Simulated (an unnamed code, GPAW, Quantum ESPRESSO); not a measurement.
# Photoemission of NH2 on a SiC sheet in every 8 sites, part 5 of 9

Wanted: the XPS lines and the band structure of NH2 on a SiC sheet in every 8 sites.

unnamed code, Quantum ESPRESSO 7.5 and GPAW 26.7.0; DFT, PBE, plane-wave PAW, default files, scalar-relativistic (the session's first sound run).

So far, gap on the path (eV): step 2 (the plain sheet) 2.55.

## 5. Quantum ESPRESSO: self-consistent run

This step: DFT, PBE, plane waves, ultrasoft GBRV pseudopotentials, scalar-relativistic (Quantum ESPRESSO 7.5).

The main run's cell is run in Quantum ESPRESSO, with other potentials, to see which digits hang on the program.

Contents of scf.in:

```
&control
  calculation = 'scf'
  prefix = 'pes'
  outdir = './tmp'
  pseudo_dir = './pp'
  tprnfor = .true.
  tefield = .true.
  dipfield = .true.
/
&system
  ibrav = 0
  nat = 11
  ntyp = 6
  ecutwfc = 40.0
  ecutrho = 200.0
  occupations = 'smearing'
  nbnd = 33
  smearing = 'fd'
  degauss = 0.0022
  nspin = 2
  starting_magnetization(1) = 0.3
  starting_magnetization(2) = 0.06
  starting_magnetization(3) = 0.075
  starting_magnetization(6) = 0.075
  edir = 3
  emaxpos = 0.98
  eopreg = 0.04
  eamp = 0.0
/
&electrons
  conv_thr = 6.6e-08
  mixing_beta = 0.3
  electron_maxstep = 120
  mixing_mode = 'local-TF'
/
ATOMIC_SPECIES
H 1.0080 h_pbe_v1.4.uspp.F.UPF
N 14.0070 n_pbe_v1.2.uspp.F.UPF
C 12.0110 c_pbe_v1.2.uspp.F.UPF
C1 12.0110 c_pbe_v1.2.uspp.F.UPF
Si 28.0850 si_pbe_v1.uspp.F.UPF
Si1 28.0850 si_pbe_v1.uspp.F.UPF
CELL_PARAMETERS angstrom
 6.190000000 0.000000000 0.000000000
 -3.095000000 5.360697249 0.000000000
 0.000000000 0.000000000 16.401731504
ATOMIC_POSITIONS crystal
H 0.664133577 0.074363177 0.578513333
H 0.930345422 0.338570375 0.578476500
N 0.843057526 0.159557168 0.556676596
C 0.841227693 0.161240930 0.465022253
C1 0.342149184 0.660247342 0.424473048
Si 0.175368840 0.827173164 0.423665477
Si1 0.677676489 0.324835318 0.418552043
C1 0.842529151 0.660278430 0.421947776
C1 0.342215755 0.160002466 0.421931648
Si1 0.677883622 0.829683427 0.423044458
Si1 0.172517249 0.324444223 0.422831933
K_POINTS automatic
12 12 1 0 0 0
```

The run is started by

```bash
$ OMP_NUM_THREADS=1 mpirun -n 8 pw.x -nk 8 -in scf.in > scf.out
```

The program printed:

```text
Program PWSCF v.7.5 starts

     This program is part of the open-source Quantum ESPRESSO suite
     for quantum simulation of materials; please cite
         "P. Giannozzi et al., J. Phys.:Condens. Matter 21 395502 (2009);
         "P. Giannozzi et al., J. Phys.:Condens. Matter 29 465901 (2017);
         "P. Giannozzi et al., J. Chem. Phys. 152 154105 (2020);
          URL
     in publications or presentations arising from this work. More details at

     Parallel version (MPI & OpenMP), running on       8 processor cores
     Number of MPI processes:                 8
     Threads/MPI process:                     1

     MPI processes distributed on     1 nodes
     14193 MiB available memory on the printing compute node when the environment starts

     Current dimensions of program PWSCF are:
     Max number of different atomic species (ntypx) = 10
     Max number of k-points (npk) =  40000
     Max angular momentum in pseudopotentials (lmaxx) =  4
     Presently no symmetry can be used with electric field

     K-points division:     npool     =       8
     Subspace diagonalization in iterative solution of the eigenvalue problem:
     a serial algorithm will be used

     G-vector sticks info
     --------------------
     sticks:   dense  smooth     PW     G-vecs:    dense   smooth      PW
     Sum        1891    1507    439               175801   125711   20041

     Using Slab Decomposition

     bravais-lattice index     =            0
     lattice parameter (alat)  =      11.6974  a.u.
     unit-cell volume          =    3672.8080 (a.u.)^3
     number of atoms/cell      =           11
     number of atomic types    =            6
     number of electrons       =        39.00
     number of Kohn-Sham states=           33
     kinetic-energy cutoff     =      40.0000  Ry
     charge density cutoff     =     200.0000  Ry
     scf convergence threshold =      6.6E-08
     mixing beta               =       0.3000
     number of iterations used =            8  local-TF  mixing
     Exchange-correlation= SLA  PW   PBE  PBE
                           (   1   4   3   4   0   0   0)

     celldm(1)=  11.697405  celldm(2)=   0.000000  celldm(3)=   0.000000
     celldm(4)=   0.000000  celldm(5)=   0.000000  celldm(6)=   0.000000

     crystal axes: (cart. coord. in units of alat)
               a(1) = (   1.000000   0.000000   0.000000 )
               a(2) = (  -0.500000   0.866025   0.000000 )
               a(3) = (   0.000000   0.000000   2.649714 )

     reciprocal axes: (cart. coord. in units 2 pi/alat)
               b(1) = (  1.000000  0.577350 -0.000000 )
               b(2) = (  0.000000  1.154701  0.000000 )
               b(3) = (  0.000000 -0.000000  0.377399 )

     PseudoPot. # 1 for H  read from file:
     ./pp/h_pbe_v1.4.uspp.F.UPF
     Pseudo is Ultrasoft, Zval =  1.0
     Generated by new atomic code, or converted to UPF format
     Using radial grid of  615 points,  2 beta functions with:
                l(1) =   0
                l(2) =   0
     Q(r) pseudized with  8 coefficients,  rinner =    0.700

     PseudoPot. # 2 for N  read from file:
     ./pp/n_pbe_v1.2.uspp.F.UPF
     Pseudo is Ultrasoft + core correction, Zval =  5.0
     Generated by new atomic code, or converted to UPF format
     Using radial grid of  729 points,  4 beta functions with:
                l(1) =   0
                l(2) =   0
                l(3) =   1
                l(4) =   1
     Q(r) pseudized with  8 coefficients,  rinner =    0.900   0.900   0.900

     PseudoPot. # 3 for C  read from file:
     ./pp/c_pbe_v1.2.uspp.F.UPF
     Pseudo is Ultrasoft + core correction, Zval =  4.0
     Generated by new atomic code, or converted to UPF format
     Using radial grid of  721 points,  4 beta functions with:
                l(1) =   0
                l(2) =   0
                l(3) =   1
                l(4) =   1
     Q(r) pseudized with  8 coefficients,  rinner =    1.100   1.100   1.100

     PseudoPot. # 4 for C  read from file:
     ./pp/c_pbe_v1.2.uspp.F.UPF
     Pseudo is Ultrasoft + core correction, Zval =  4.0
     Generated by new atomic code, or converted to UPF format
     Using radial grid of  721 points,  4 beta functions with:
                l(1) =   0
                l(2) =   0
                l(3) =   1
                l(4) =   1
     Q(r) pseudized with  8 coefficients,  rinner =    1.100   1.100   1.100

     PseudoPot. # 5 for Si read from file:
     ./pp/si_pbe_v1.uspp.F.UPF
     Pseudo is Ultrasoft + core correction, Zval =  4.0
     Generated by new atomic code, or converted to UPF format
     Using radial grid of  899 points,  6 beta functions with:
                l(1) =   0
                l(2) =   0
                l(3) =   1
                l(4) =   1
                l(5) =   2
                l(6) =   2
     Q(r) pseudized with  8 coefficients,  rinner =    0.900   0.900   0.900
                                                       0.900   0.900

     PseudoPot. # 6 for Si read from file:
     ./pp/si_pbe_v1.uspp.F.UPF
     Pseudo is Ultrasoft + core correction, Zval =  4.0
     Generated by new atomic code, or converted to UPF format
     Using radial grid of  899 points,  6 beta functions with:
                l(1) =   0
                l(2) =   0
                l(3) =   1
                l(4) =   1
                l(5) =   2
                l(6) =   2
     Q(r) pseudized with  8 coefficients,  rinner =    0.900   0.900   0.900
                                                       0.900   0.900

     atomic species   valence    mass     pseudopotential
     H                 1.00     1.00800     H ( 1.00)
     N                 5.00    14.00700     N ( 1.00)
     C                 4.00    12.01100     C ( 1.00)
     C1                4.00    12.01100     C ( 1.00)
     Si                4.00    28.08500     Si( 1.00)
     Si1               4.00    28.08500     Si( 1.00)

     Starting magnetic structure
     atomic species   magnetization
     H               0.300
     N               0.060
     C               0.075
     C1              0.000
     Si              0.000
     Si1             0.075

     No symmetry found

   Cartesian axes

     site n.     atom                  positions (alat units)
         1        H      tau(   1) = (   0.6269520   0.0644004   1.5328950  )
         2        H      tau(   2) = (   0.7610602   0.2932105   1.5327975  )
         3        N      tau(   3) = (   0.7632789   0.1381806   1.4750339  )
[...]
absolute magnetization    =     1.02 Bohr mag/cell

     iteration # 17     ecut=    40.00 Ry     beta= 0.30
     Davidson diagonalization with overlap
     ethr =  1.75E-08,  avg # of iterations =  1.0

     negative rho (up, down):  6.671E-04 6.872E-04

[...]

     total energy              =    -106.54423232 Ry
     estimated scf accuracy    <       0.00000219 Ry

     total magnetization       =     0.97 Bohr mag/cell
     absolute magnetization    =     1.02 Bohr mag/cell

     iteration # 18     ecut=    40.00 Ry     beta= 0.30
     Davidson diagonalization with overlap
     ethr =  5.62E-09,  avg # of iterations =  2.3

     negative rho (up, down):  7.049E-04 7.289E-04

[...]

     total energy              =    -106.54423314 Ry
     estimated scf accuracy    <       0.00000073 Ry

     total magnetization       =     0.97 Bohr mag/cell
     absolute magnetization    =     1.02 Bohr mag/cell

     iteration # 19     ecut=    40.00 Ry     beta= 0.30
     Davidson diagonalization with overlap
     ethr =  1.87E-09,  avg # of iterations =  2.0

     negative rho (up, down):  7.138E-04 7.381E-04

     Adding external electric field

     Computed dipole along edir(3) :
        Dipole                0.1970 Ry au,          0.5008 Debye
        Dipole field          0.0007 Ry au,

        Potential amp.       -0.0401 Ry
        Total length         29.7550 bohr

     Adding external electric field

     Computed dipole along edir(3) :
        Dipole                0.1970 Ry au,          0.5008 Debye
        Dipole field          0.0007 Ry au,

        Potential amp.       -0.0401 Ry
        Total length         29.7550 bohr

     total energy              =    -106.54423335 Ry
     estimated scf accuracy    <       0.00000045 Ry

     total magnetization       =     0.97 Bohr mag/cell
     absolute magnetization    =     1.02 Bohr mag/cell

     iteration # 20     ecut=    40.00 Ry     beta= 0.30
     Davidson diagonalization with overlap
     ethr =  1.15E-09,  avg # of iterations =  1.8

     negative rho (up, down):  7.930E-04 8.194E-04

     Adding external electric field

     Computed dipole along edir(3) :
        Dipole                0.1984 Ry au,          0.5044 Debye
        Dipole field          0.0007 Ry au,

        Potential amp.       -0.0404 Ry
        Total length         29.7550 bohr

     Adding external electric field

     Computed dipole along edir(3) :
        Dipole                0.1984 Ry au,          0.5044 Debye
        Dipole field          0.0007 Ry au,

        Potential amp.       -0.0404 Ry
        Total length         29.7550 bohr

     total energy              =    -106.54423386 Ry
     estimated scf accuracy    <       0.00000014 Ry

     total magnetization       =     0.97 Bohr mag/cell
     absolute magnetization    =     1.02 Bohr mag/cell

     iteration # 21     ecut=    40.00 Ry     beta= 0.30
     Davidson diagonalization with overlap
     ethr =  3.50E-10,  avg # of iterations =  2.0

     negative rho (up, down):  7.985E-04 8.262E-04

     Adding external electric field

     Computed dipole along edir(3) :
        Dipole                0.1984 Ry au,          0.5044 Debye
        Dipole field          0.0007 Ry au,

        Potential amp.       -0.0404 Ry
        Total length         29.7550 bohr

     Adding external electric field

     Computed dipole along edir(3) :
        Dipole                0.1984 Ry au,          0.5044 Debye
        Dipole field          0.0007 Ry au,

        Potential amp.       -0.0404 Ry
        Total length         29.7550 bohr

     total energy              =    -106.54423392 Ry
     estimated scf accuracy    <       0.00000010 Ry

     total magnetization       =     0.97 Bohr mag/cell
     absolute magnetization    =     1.02 Bohr mag/cell

     iteration # 22     ecut=    40.00 Ry     beta= 0.30
     Davidson diagonalization with overlap
     ethr =  2.46E-10,  avg # of iterations =  2.0

     negative rho (up, down):  7.972E-04 8.289E-04

     Adding external electric field

     Computed dipole along edir(3) :
        Dipole                0.1985 Ry au,          0.5045 Debye
        Dipole field          0.0007 Ry au,

        Potential amp.       -0.0404 Ry
        Total length         29.7550 bohr

     Adding external electric field

     Computed dipole along edir(3) :
        Dipole                0.1985 Ry au,          0.5045 Debye
        Dipole field          0.0007 Ry au,

        Potential amp.       -0.0404 Ry
        Total length         29.7550 bohr

     Magnetic moment per site  (integrated on atomic sphere of radius R)
     atom   1 (R=0.068)  charge=  0.4475  magn= -0.0002
     atom   2 (R=0.068)  charge=  0.4472  magn= -0.0002
     atom   3 (R=0.068)  charge=  1.3364  magn=  0.0229
     atom   4 (R=0.100)  charge=  1.8037  magn=  0.0088
     atom   5 (R=0.119)  charge=  2.6175  magn= -0.0019
     atom   6 (R=0.119)  charge=  0.7848  magn=  0.0225
     atom   7 (R=0.119)  charge=  0.7760  magn=  0.0338
     atom   8 (R=0.119)  charge=  2.6249  magn=  0.0007
     atom   9 (R=0.119)  charge=  2.6245  magn=  0.0008
     atom  10 (R=0.119)  charge=  0.7750  magn=  0.0312
     atom  11 (R=0.119)  charge=  0.7749  magn=  0.0317

     End of self-consistent calculation

     Number of k-points >= 100: set verbosity='high' to print the bands.

     the Fermi energy is    -1.0958 ev

!    total energy              =    -106.54423400 Ry
     estimated scf accuracy    <          7.0E-09 Ry
     smearing contrib. (-TS)   =      -0.00015148 Ry
     internal energy E=F+TS    =    -106.54408252 Ry

     The total energy is F=E-TS. E is the sum of the following terms:
     one-electron contribution =    -546.90261720 Ry
     hartree contribution      =     281.07200775 Ry
     xc contribution           =     -38.52265660 Ry
     ewald contribution        =     197.80904875 Ry
     electric field correction =       0.00013477 Ry

     total magnetization       =     0.97 Bohr mag/cell
     absolute magnetization    =     1.02 Bohr mag/cell

     convergence has been achieved in  22 iterations

     negative rho (up, down):  7.972E-04 8.289E-04

     Forces acting on atoms (cartesian axes, Ry/au):

     atom    1 type  1   force =    -0.00759876   -0.00507578    0.00397820
     atom    2 type  1   force =     0.00067194    0.00911543    0.00395560
     atom    3 type  2   force =     0.00638482   -0.00379091   -0.00710604
     atom    4 type  3   force =     0.00052930   -0.00033308   -0.00045597
     atom    5 type  4   force =    -0.00008104    0.00005478    0.00002313
     atom    6 type  5   force =    -0.00010765    0.00006191   -0.00004654
     atom    7 type  6   force =    -0.00062752    0.00032318   -0.00019519
     atom    8 type  4   force =     0.00003908    0.00006064   -0.00000402
     atom    9 type  4   force =     0.00000104   -0.00005264   -0.00008110
     atom   10 type  6   force =     0.00018177   -0.00045517   -0.00004776
     atom   11 type  6   force =     0.00060703    0.00009164   -0.00002032

     Total force =     0.017491     Total SCF correction =     0.000143

     XML data file, charge density, pseudopotentials, collected wavefunctions

     Called by init_run:

     Called by electrons:

     Called by c_bands:

     Called by *egterg:

     Called by h_psi:

     General routines

     Parallel routines

=------------------------------------------------------------------------------=
   JOB DONE.
=------------------------------------------------------------------------------=
```

This step gave:

| Quantity | Value |
| --- | --- |
| free energy | -1449.6082 eV |
| Fermi energy | -1.096 eV |
| absolute magnetization | 1.02 μB |
| magnetization | 0.97 μB |

The cell carries a net spin moment of 0.97 μB and an absolute one of 1.02 μB.

## 6. Quantum ESPRESSO: planar potential

pp.x writes the bare plus Hartree potential and average.x takes its planar mean, whose flat part in the vacuum is the vacuum level.

Contents of pp.in:

```
&inputpp
  prefix = 'pes'
  outdir = './tmp'
  filplot = 'v.dat'
  plot_num = 11
/
```

Contents of average.in:

```
1
v.dat
1.0
400
3
3.779
```

The run is started by

```bash
$ OMP_NUM_THREADS=1 pp.x -in pp.in > pp.out
$ OMP_NUM_THREADS=1 average.x < average.in > average.out
```

The program printed:

```text
[banner, memory and clock lines left out]
Program POST-PROC v.7.5 starts

          URL

     ./tmp/pes.save/

     IMPORTANT: XC functional enforced from input :
     Exchange-correlation= PBE
                           (   1   4   3   4   0   0   0)
     Any further DFT definition will be discarded
     Please, verify this is what you really want

     G-vector sticks info

     negative rho (up, down):  7.972E-04 8.289E-04

     Adding external electric field

     Computed dipole along edir(3) :
        Dipole                0.1985 Ry au,          0.5045 Debye
        Dipole field          0.0007 Ry au,

        Potential amp.       -0.0404 Ry
        Total length         29.7550 bohr

     Adding external electric field

     Computed dipole along edir(3) :
        Dipole                0.1985 Ry au,          0.5045 Debye
        Dipole field          0.0007 Ry au,

        Potential amp.       -0.0404 Ry
        Total length         29.7550 bohr

     Calling punch_plot, plot_num =  11

     Adding external electric field

     Computed dipole along edir(3) :
        Dipole                0.1985 Ry au,          0.5045 Debye
        Dipole field          0.0007 Ry au,

        Potential amp.       -0.0404 Ry
        Total length         29.7550 bohr

     Writing data to file  v.dat
     Message from routine chdens:
     namelist plot not found or invalid, exiting
```

Numbers from this step:

| Item | Value |
| --- | --- |
| work function, upper face | 3.337 eV |
| work function, lower face | 3.910 eV |

From the Fermi level. The planar mean, electrostatic potential by z:

| z (Å) | planar mean, electrostatic potential (eV) |
| --- | --- |
| 0.0 | 3.62 |
| 0.5 | 3.91 |
| 1.0 | 3.91 |
| 1.5 | 3.91 |
| 2.0 | 3.91 |
| 2.5 | 3.91 |
| 3.0 | 3.91 |
| 3.5 | 3.90 |
| 4.0 | 3.89 |
| 4.5 | 3.82 |
| 5.0 | 3.58 |
| 5.5 | 2.67 |
| 6.0 | -0.748 |
| 6.5 | -11.8 |
| 7.0 | -20.0 |
| 7.5 | -9.58 |
| 8.0 | -0.800 |
| 8.5 | 2.06 |
| 9.0 | 0.387 |
| 9.5 | 0.809 |
| 10.0 | 2.81 |
| 10.5 | 3.24 |
| 11.0 | 3.32 |
| 11.5 | 3.33 |
| 12.0 | 3.34 |
| 12.5 | 3.34 |
| 13.0 | 3.34 |
| 13.5 | 3.34 |
| 14.0 | 3.34 |
| 14.5 | 3.34 |
| 15.0 | 3.34 |
| 15.5 | 3.34 |
| 16.0 | 3.33 |

(Continued in part 6 of 9.)

[Logs are printed without paths, hosts, clocks, repeated set-up lines and the standing remarks that a program may print on its own settings, such as how far it seeks lower states.]

[Hosts, paths, dates, database ids (printed as entryN), source tags and the programs' standing remarks are cut or masked in the printed files.]

[Maps of the electrostatic potential energy from the unnamed code leave out the sawtooth potential of an applied field or a dipole correction, so their vacuum need not be flat; work functions include it.]
